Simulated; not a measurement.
The elements of this relaxed trial crystal are hidden behind letters.

```
lattice vectors (Å)
   4.1662   -5.8911    0.0000
   4.1662    5.8911    0.0000
   0.0000    0.0000    4.1656
fractional positions
X 0.0000 0.5000 0.0000
X 0.0000 0.0000 0.5000
X 0.5000 0.0000 0.0000
Z 0.5000 0.5000 0.5000
Q 0.7556 0.7556 0.0000
Q 0.7527 0.2473 0.5000
Q 0.2473 0.7527 0.5000
Q 0.2444 0.2444 0.0000
```

The calculation used DFT PBE, scalar-relativistic, plane waves, PAW. Plane waves to 420 eV, a 6×6×10 mesh through Γ for the 8-atom cell and 0.10 eV Gaussian smearing; no spin polarisation.

```
Space group                               : Cmmm (No. 65)
Conventional cell                         : a = 8.332 Å, b = 11.782 Å, c = 4.166 Å
Volume per atom                           : 25.56 Å³
Density                                   : 5.62 g/cm³
Formation energy                          : −0.443 eV/atom
Gap on the 6×6×10 mesh of the 8-atom cell : 0.08 eV
```

Energies are uncorrected and count from the elements' standard states at the same level.

Problem. X is a p-block element of period 5, Z is a p-block element of period 6 and Q is a p-block element of period 3. Which elements are they?

Solution. X = Sn, Z = Pb, Q = S, so the formula is Sn3PbS4. Density times volume gives a mean mass of 5.62 × 25.56/1.6605 = 86.5 u per atom, and this set has 86.4 u. Around Sn on a site of symmetry 2/m lie 6 S at 2.95 Å; Pb is surrounded by 6 S at 2.98 Å; around S on a site of symmetry 2mm lie 4 Sn at 2.91–2.95 Å and 2 Pb at 2.98 Å; 2 more sites not described. Other sets within the hints have nearly the same mass, so mass alone doesn't settle it; this one was computed.

Spin–orbit coupling, which can matter for Pb, is left out. Kohn–Sham gaps at this level usually fall short of measured ones. The missing spin–orbit coupling can work the other way here. Symmetry constrained the relaxation, so the result can be a saddle point. Another cell of Sn3PbS4 relaxed alike, in Cm, lies 18 meV/atom lower, so this cell isn't the stable form at this level.

Wall time of the runs with 8 atoms in the input, where recorded: PBE single point, 11 s; PBE cell relaxation (2 runs), 3 to 3.8 min each. They ran on one thread of Intel Xeon Platinum 8259CL (Skylake/Cascade Lake). Launch command: `dft run input.yaml --threads 1 --pin off --max-ram 2560MiB --backend cpu --events-out ev --progress --plain --runs-dir out`. This isn't a like-for-like benchmark. The hosts were shared with other jobs. The program was a development build.
